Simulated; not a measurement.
All numbers below come from DFT PBE, scalar-relativistic, plane waves, PAW. Settings: cutoff 420 eV, Γ-centred meshes spaced at most about 0.3 Å⁻¹, and about 0.25 Å⁻¹ or finer for metals (2π included), Gaussian smearing. No spin polarisation.

The zero of energy is the elements' standard structures at the same level; no fitted shifts are applied.

These are static total energies at zero pressure. The comparison covers the computed candidates alone. Weakly bound directions are ill-defined at this level, which has no dispersion term. An odd number of electrons in the primitive cell allows no gap without spin; a larger cell or a magnetic state could open one. The reference form of S is held partly by dispersion forces, which this level lacks.

A search for NbMo₃S₈ gave 4 distinct relaxed structures. Coordination counts S atoms around Mo and Nb (those within 1.25 times the shortest such distance or 1.15 times the sum of covalent radii, 1.27 where that leaves under three). Cells relaxed within their symmetry can be saddle points.

Question: What is the best candidate for NbMo₃S₈?

Answer: The one with Nb and Mo ordered on 2H molybdenite sites, space group P-6m2 (No. 187), reached from: Nb and Mo ordered on 2H molybdenite sites. It has a = 3.226 Å, c = 28.435 Å, 21.4 Å³/atom, no gap on the mesh. Around Nb lie 6 S at 2.46 Å; Mo on a site of symmetry 3m has 6 S at 2.42 Å; Mo on a site of symmetry -6m2 is surrounded by 6 S at 2.42 Å; around S on its first site lie 3 Nb at 2.46 Å; 3 more sites not described. Its energy over the elements is −0.92 eV/atom. A negative formation energy is needed for stability but isn't enough: competing phases decide. An observed structure of this formula, if there is one, may be missing.

```cif
data_structure
_symmetry_space_group_name_H-M 'P-6m2'
_symmetry_Int_Tables_number 187
_cell_length_a 3.2263
_cell_length_b 3.2263
_cell_length_c 28.4352
_cell_angle_alpha 90.000
_cell_angle_beta 90.000
_cell_angle_gamma 120.000
_cell_volume 256.34
loop_
_atom_site_label
_atom_site_type_symbol
_atom_site_symmetry_multiplicity
_atom_site_Wyckoff_symbol
_atom_site_fract_x
_atom_site_fract_y
_atom_site_fract_z
_atom_site_occupancy
Nb1 Nb 1 e 0.66667 0.33333 0.00000 1
Mo1 Mo 2 h 0.33333 0.66667 0.75644 1
Mo2 Mo 1 f 0.66667 0.33333 0.50000 1
S1 S 2 h 0.33333 0.66667 0.94362 1
S2 S 2 h 0.33333 0.66667 0.44553 1
S3 S 2 i 0.66667 0.33333 0.70197 1
S4 S 2 i 0.66667 0.33333 0.18911 1
```

Question: How much higher is the R-3m structure with 20.9 Å³/atom and coordination Nb 6, Mo 6 (reached from: Nb/Mo ordered on a cell of NbS2)?

Answer: 196 meV/atom. It has no gap on its mesh.

Question: How much higher is the P-3m1 structure with 20.3 Å³/atom and coordination Nb 6, Mo 6 (reached from: Nb and Mo ordered on cadmium iodide sites)?

Answer: 217 meV/atom. It has no gap on its mesh.
